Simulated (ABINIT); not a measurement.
# SnGe2Cl (P4mm) in ABINIT: optical spectrum with LDA

Aim: the optical spectrum of SnGe2Cl with LDA.

All numbers are computed with ABINIT 10.8.3 (patched build); they aren't measurements. Logs are shortened: lines on timing, memory, paths and dates and some standing lists are left out, and cuts for length are marked. The log counts tension as positive stress, the text compression.

**1. The cell of the first run**

The structure is tetragonal, space group P4mm (No. 99). The conventional cell has a = 3.064 Å, b = 3.064 Å, c = 9.835 Å, α = 90.00°, β = 90.00°, γ = 90.00°. Around Sn (site symmetry 4mm) lie 4 Sn at 3.06 Å and 4 Ge at 3.25 Å and 4 Cl at 3.28 Å. Around Ge (site symmetry 4mm) lie 8 Ge at 3.06 to 3.27 Å and 4 Sn at 3.25 Å. Ge (site symmetry 4mm) is surrounded by 8 Ge at 3.06 to 3.27 Å and 4 Cl at 3.31 Å. Cl (site symmetry 4mm) has 4 Cl at 3.06 Å and 4 Sn at 3.28 Å and 4 Ge at 3.31 Å as nearest neighbours.

The cell was built by a generator and needn't be a form met in nature.

**2. Optical spectrum, LDA (volume scaled by 0.92)**

Input file run.abi:

```
# Datasets
ndtset 3

# Pseudopotentials
pp_dirpath "./"
pseudos "Sn.upf, Ge.upf, Cl.upf"

# Structure
structure "poscar:POSCAR"
natom 4
chkprim 0
chksymtnons 0
tolsym 1.0e-6

# Plane-wave basis
ecut 1088.455450 eV

# k points
ngkpt 8 8 4
nshiftk 1
shiftk 0.5 0.5 0.5
istwfk *1

# Exchange and correlation
ixc 7

# Bands and occupations
occopt 3
tsmear 0.05 eV

# SCF cycle
nstep 80
nline 8
npulayit 20

# Output
iomode 3
prteig 0
prtebands 0

# Dataset 1: ground state
nband1 30
tolvrs1 1.0e-12
prtden1 1
prtwf1 0
kptopt1 1

# Dataset 2: empty bands at fixed density
iscf2 -3
getden2 1
nband2 40
nbdbuf2 4
tolwfr2 1.0e-12
nstep2 120
prtden2 0
kptopt2 1

# Dataset 3: wave functions and velocity matrix elements in the full zone
optdriver3 8
wfk_task3 "wfk_optics_fullbz"
getwfk3 2
nband3 36
kptopt3 1
prtevk3 1
inclvkb3 2
```

Input file POSCAR:

```
SnGe2Cl
1.0
    3.0641828308      0.0000000000      0.0000000000
    0.0000000000      3.0641828308      0.0000000000
    0.0000000000      0.0000000000      9.8354211672
Sn Ge Cl
1 2 1
Direct
    0.5000000000      0.5000000000      0.2524080000  Sn
    0.0000000000      0.0000000000      0.4986769900  Ge
    0.5000000000      0.5000000000      0.7471950100  Ge
    0.0000000000      0.0000000000      0.0017200000  Cl
```

Input file optic.abi:

```
&FILES
 ddkfile_1 = 'runo_DS3_1_EVK.nc',
 ddkfile_2 = 'runo_DS3_2_EVK.nc',
 ddkfile_3 = 'runo_DS3_3_EVK.nc',
 wfkfile = 'runo_DS3_WFK.nc'
/
&PARAMETERS
 broadening = 0.001837,
 domega = 0.002,
 maxomega = 0.8,
 scissor = 0.000000,
 tolerance = 0.002
/
&COMPUTATIONS
 num_lin_comp = 2,
 lin_comp = 11,33,
 num_nonlin_comp = 0
/
```

Potentials or basis: PseudoDojo NC SR LDA v0.4.1 standard.

Launch:

```bash
abinit run.abi > log 2>&1
optic optic.abi > optic.log 2>&1
```

run.abo:

```text
.Version 10.8.3 of ABINIT
 DATASET    1 : space group P4 m m (# 99); Bravais tP (primitive tetrag.)
================================================================================
 Values of the parameters that define the memory need for DATASET  1.
     intxc =       0    ionmov =       0      iscf =       7    lmnmax =       6
     lnmax =       6     mgfft =     108  mpssoang =       3    mqgrid =    5292
     natom =       4  nloc_mem =       1    nspden =       1   nspinor =       1
    nsppol =       1      nsym =       8    n1xccc =    2501    ntypat =       3
    occopt =       3   xclevel =       1
       mpw =        7555          nfft =      139968          nkpt =          20
================================================================================
================================================================================
[... 13 lines left out ...]
 DATASET    3 : space group P4 m m (# 99); Bravais tP (primitive tetrag.)
================================================================================
 Values of the parameters that define the memory need for DATASET  3.
     intxc =       0    ionmov =       0      iscf =       7    lmnmax =       6
     lnmax =       6     mgfft =     108  mpssoang =       3    mqgrid =    5292
     natom =       4  nloc_mem =       1    nspden =       1   nspinor =       1
    nsppol =       1      nsym =       8    n1xccc =    2501    ntypat =       3
    occopt =       3   xclevel =       1
       mpw =        7555          nfft =      139968          nkpt =          20
================================================================================
================================================================================

--------------------------------------------------------------------------------
------------- Echo of variables that govern the present computation ------------
--------------------------------------------------------------------------------
 -outvars: echo values of preprocessed input variables --------
            acell      1.0000000000E+00  1.0000000000E+00  1.0000000000E+00 Bohr
              amu      1.18710000E+02  7.26100000E+01  3.54527000E+01
          chkprim           0
      chksymtnons           0
             ecut      4.00000000E+01 Hartree
           getden1          0
           getden2          1
           getden3          0
           getwfk1          0
           getwfk2          0
           getwfk3          2
             iscf1          7
             iscf2         -3
             iscf3          7
              ixc           7
           jdtset        1    2    3
         kptrlatt        8    0    0      0    8    0      0    0    4
          kptrlen      4.63237308E+01
            natom           4
            nband1         30
            nband2         40
            nband3         36
           nbdbuf1          0
           nbdbuf2          4
           nbdbuf3          0
           ndtset           3
            ngfft          36      36     108
             nkpt          20
            nline           8
         npulayit          20
            nstep1         80
            nstep2        120
            nstep3         80
             nsym           8
           ntypat           3
           occopt           3
        optdriver1          0
        optdriver2          0
        optdriver3          8
           prtden1          1
           prtden2          0
           prtden3          1
        prtebands           0
           prteig           0
           prtevk1          0
           prtevk2          0
           prtevk3          1
            prtwf1          0
            prtwf2          1
            prtwf3          1
            rprim      5.7904663499E+00  0.0000000000E+00  0.0000000000E+00
                       0.0000000000E+00  5.7904663499E+00  0.0000000000E+00
                       0.0000000000E+00  0.0000000000E+00  1.8586252339E+01
           shiftk      5.00000000E-01  5.00000000E-01  5.00000000E-01
          spgroup          99
           tolsym      1.00000000E-06
           tolvrs1     1.00000000E-12
           tolvrs2     0.00000000E+00
           tolvrs3     0.00000000E+00
           tolwfr1     0.00000000E+00
           tolwfr2     1.00000000E-12
           tolwfr3     0.00000000E+00
           tsmear      1.83746611E-03 Hartree
            typat      1  2  2  3
         wfk_task1          0
         wfk_task2          0
         wfk_task3          7
           xangst      1.5320914154E+00  1.5320914154E+00  2.4825389860E+00
                       0.0000000000E+00  0.0000000000E+00  4.9046982230E+00
                       1.5320914154E+00  1.5320914154E+00  7.3489776174E+00
[... 276 lines left out ...]
entropy   :   0.00000000E+00
fermie    :   1.57265528E-01
cartesian_stress_tensor: null
pressure_GPa: null
xred      :
- [  5.0000E-01,   5.0000E-01,   2.5241E-01, Sn]
- [  0.0000E+00,   0.0000E+00,   4.9868E-01, Ge]
- [  5.0000E-01,   5.0000E-01,   7.4720E-01, Ge]
- [  0.0000E+00,   0.0000E+00,   1.7200E-03, Cl]
cartesian_forces: null
force_length_stats: {min: null, max: null, mean: null, }
...

 Integrated electronic density in atomic spheres:
 ------------------------------------------------
 Atom  Sphere_radius  Integrated_density
    1        2.00000         10.55106747
    2        2.00000         11.44418622
    3        2.00000         11.38955765
    4        2.00000          4.99676338
================================================================================

 ----iterations are completed or convergence reached----

 Mean square residual over all n,k,spin=   55.635E-14; max=  99.679E-14
 reduced coordinates (array xred) for    4 atoms
       0.500000000000      0.500000000000      0.252408000000
       0.000000000000      0.000000000000      0.498676990000
       0.500000000000      0.500000000000      0.747195010000
       0.000000000000      0.000000000000      0.001720000000

 cartesian coordinates (angstrom) at end:
    1      1.53209141540000     1.53209141540000     2.48253898597062
    2      0.00000000000000     0.00000000000000     4.90469822304158
    3      1.53209141540000     1.53209141540000     7.34897761738022
    4      0.00000000000000     0.00000000000000     0.01691692440758
 length scales=  1.000000000000  1.000000000000  1.000000000000 bohr
              =  0.529177210544  0.529177210544  0.529177210544 angstroms
 Eigenvalues (hartree) for nkpt=  20  k points:
 kpt#   1, nband= 40, wtk=  0.03125, kpt=  0.0625  0.0625  0.1250 (reduced coord)
  -0.76783   -0.76674   -0.76615   -0.76615   -0.76406   -0.75897   -0.75704   -0.75631
  -0.75619   -0.75619   -0.64506   -0.63956   -0.63378   -0.63375   -0.63162   -0.38741
  -0.26385   -0.21373   -0.12997   -0.00333    0.12018    0.13248    0.13651    0.20196
   0.26440    0.27164    0.31941    0.32222    0.36267    0.39003    0.39771    0.44440
   0.46834    0.48289    0.50505    0.53389    0.53915    0.60202    0.62641    0.63126
      occupation numbers for kpt#   1
   2.00000    2.00000    2.00000    2.00000    2.00000    2.00000    2.00000    2.00000
   2.00000    2.00000    2.00000    2.00000    2.00000    2.00000    2.00000    2.00000
   2.00000    2.00000    2.00000    2.00000    2.00000    2.00000    1.99998    0.00000
   0.00000    0.00000    0.00000    0.00000    0.00000    0.00000    0.00000    0.00000
   0.00000    0.00000    0.00000    0.00000    0.00000    0.00000    0.00000    0.00000
 prteigrs : prtvol=0 or 1, do not print more k-points.

--- !EnergyTerms
iteration_state     : {dtset: 2, }
comment             : Components of total free energy in Hartree
kinetic             :  1.86055770516515E+02
hartree             :  7.63423608637515E+01
xc                  : -6.89391439337218E+01
Ewald energy        : -1.59131140330512E+02
psp_core            :  8.01663420457380E+00
local_psp           : -2.03132332093894E+02
non_local_psp       : -1.12636037148936E+02
internal            : -2.73423887922223E+02
'-kT*entropy'       : -4.93221990708719E-04
total_energy        : -2.73424381144214E+02
...

--- !EnergyTermsDC
iteration_state     : {dtset: 2, }
comment             : '"Double-counting" decomposition of free energy'
band_energy         : -2.22860837377235E+01
Ewald energy        : -1.59131140330512E+02
psp_core            :  8.01663420457380E+00
xc_dc               : -1.00023297880726E+02
internal            : -2.73423887744387E+02
'-kT*entropy'       : -4.93221990708719E-04
total_energy_dc     : -2.73424380966378E+02
...

================================================================================
== DATASET  3 ==================================================================

--- !DatasetInfo
iteration_state: {dtset: 3, }
dimensions: {natom: 4, nkpt: 20, mband: 36, nsppol: 1, nspinor: 1, nspden: 1, mpw: 7555, }
cutoff_energies: {ecut:  40.0, pawecutdg:  -1.0, }
electrons: {nelect:   4.90000000E+01, charge:   0.00000000E+00, occopt:   3.00000000E+00, tsmear:   1.83746611E-03, }
meta: {optdriver: 8, wfk_task: 7, }
...

 mkfilename : getwfk/=0, take file _WFK from output of DATASET   2.

 Exchange-correlation functional for the present dataset will be:
  LDA: Perdew-Wang 92 LSD fit to Ceperley-Alder data - ixc=7
  J.P.Perdew and Y.Wang, PRB 45, 13244 (1992)

--------------------------------------------------------------------------------

 Computation of velocity matrix elements (DDK)

 Parameters extracted from the Abinit header:
    ecut:     40.0
    nkpt:    256
    mband:   40
    nsppol:  1
    nspinor: 1
    useylm:  0
    inclvkb: 2
    bmin: 1, bmax: 40
    Computing diagonal and off-diagonal matrix elements
    Between band index bmin: 1, bmax: 40

== END DATASET(S) ==============================================================
================================================================================

 -outvars: echo values of variables after computation  --------
            acell      1.0000000000E+00  1.0000000000E+00  1.0000000000E+00 Bohr
           etotal1    -2.7342438097E+02
           etotal2    -2.7342438097E+02
           etotal3     0.0000000000E+00
            fcart1    -0.0000000000E+00 -0.0000000000E+00 -1.3294952528E-02
                      -0.0000000000E+00 -0.0000000000E+00  1.1296510139E-02
                      -0.0000000000E+00 -0.0000000000E+00  1.3300254554E-03
                      -0.0000000000E+00 -0.0000000000E+00  6.6841693323E-04
            fcart3     0.0000000000E+00  0.0000000000E+00  0.0000000000E+00
                       0.0000000000E+00  0.0000000000E+00  0.0000000000E+00
                       0.0000000000E+00  0.0000000000E+00  0.0000000000E+00
                       0.0000000000E+00  0.0000000000E+00  0.0000000000E+00
            rprim      5.7904663499E+00  0.0000000000E+00  0.0000000000E+00
                       0.0000000000E+00  5.7904663499E+00  0.0000000000E+00
                       0.0000000000E+00  0.0000000000E+00  1.8586252339E+01
           strten1     8.8964641643E-05  8.8964641643E-05  3.4046674873E-04
                       0.0000000000E+00  0.0000000000E+00  0.0000000000E+00
           strten3     0.0000000000E+00  0.0000000000E+00  0.0000000000E+00
                       0.0000000000E+00  0.0000000000E+00  0.0000000000E+00
           xangst      1.5320914154E+00  1.5320914154E+00  2.4825389860E+00
                       0.0000000000E+00  0.0000000000E+00  4.9046982230E+00
                       1.5320914154E+00  1.5320914154E+00  7.3489776174E+00
                       0.0000000000E+00  0.0000000000E+00  1.6916924408E-02
             xred      5.0000000000E-01  5.0000000000E-01  2.5240800000E-01
                       0.0000000000E+00  0.0000000000E+00  4.9867699000E-01
                       5.0000000000E-01  5.0000000000E-01  7.4719501000E-01
                       0.0000000000E+00  0.0000000000E+00  1.7200000000E-03
 Calculation completed.
```

It took 10 min on 1 thread of Arm Neoverse V1, shared host; peak memory 1.3 GiB.

What came out:

| Quantity | Value |
| --- | --- |
| Free energy | -7440.2564 eV |
| Pressure | -5.1 GPa |
| Largest force | 0.684 eV/Å |

Forces in eV/Å, atoms in the order of the input:
```
Sn   0.000  0.000 -0.684
Ge   0.000  0.000  0.581
Ge   0.000  0.000  0.068
Cl   0.000  0.000  0.034
```

Dielectric function (mean over the directions given):
```
energy (eV)  real part  imaginary part
       0.33     102.86           28.79
       1.31      28.07           32.86
       2.29       3.96           33.26
       3.37      -8.01           14.34
       4.35      -8.45            4.85
       5.44      -3.30            2.28
       6.42      -1.65            1.53
       7.51      -0.88            1.60
       8.49       0.04            1.28
       9.58      -0.73            1.82
      10.56      -0.94            1.38
      11.65      -0.26            1.06
      12.63      -0.43            1.03
      13.71      -0.42            0.83
      14.69      -0.52            0.54
      15.78      -0.13            0.17
      16.76       0.08            0.16
      17.85       0.25            0.03
      18.83       0.42            0.02
      19.92       0.55            0.01
```

Caveat: the intraband (Drude) term is left out; spectra need much finer meshes, so this one isn't converged; independent-particle spectra lack excitons.
